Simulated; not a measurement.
**Two states of CuF2**

```
Cu F
1.0
     3.49664   -0.08785    0.09732
    -0.12130    4.41815    0.15303
     0.70410    0.13946    4.63447
Cu F
2 4
Direct
  0.98359 0.98213 0.01289
  0.40720 0.50770 0.46727
  0.93637 0.33027 0.33557
  0.58634 0.78137 0.21701
  0.00204 0.71176 0.71523
  0.45606 0.14883 0.78328
```

Single point with r2SCAN, with U_eff = 2.36 eV on Cu d (all-electron-ortho-atomic projectors). Cutoff 500 eV, PAW datasets, 5×4×4 (shifted by 0, 0, 0.5 steps) k mesh, fermi-dirac filling (width 0.1 eV).

State A: Cu1 up, Cu2 down (collinear spin). State B: Cu1 up, Cu2 up (collinear spin).

Problem. Compare the two self-consistent states.

Solution. State A is lower by 13.9 meV an atom at zero smearing.

```json
{"state": "A", "free energy (meV/atom)": "0.0", "largest moment in a small sphere (μB)": "0.74", "net moment (μB/cell)": "0.00", "gap on mesh (eV)": "2.11", "pressure (GPa)": "7.6", "largest force (eV/Å)": "6.04"}
{"state": "B", "free energy (meV/atom)": "13.9", "largest moment in a small sphere (μB)": "0.77", "net moment (μB/cell)": "2.00", "gap on mesh (eV)": "1.79", "pressure (GPa)": "8.1", "largest force (eV/Å)": "6.14"}
```

Origin: a strained cell with displaced atoms, so it need not be a known compound. Caveats: an odd or shifted mesh can miss the band edges, so this level's true gap may be smaller; atoms or cell far from equilibrium.

Run times: of two timed runs behind this (inputs of 6 atoms), the shorter needed 82 s of wall time and the longer 88 s, on one thread (processor not recorded). The program was a development build.
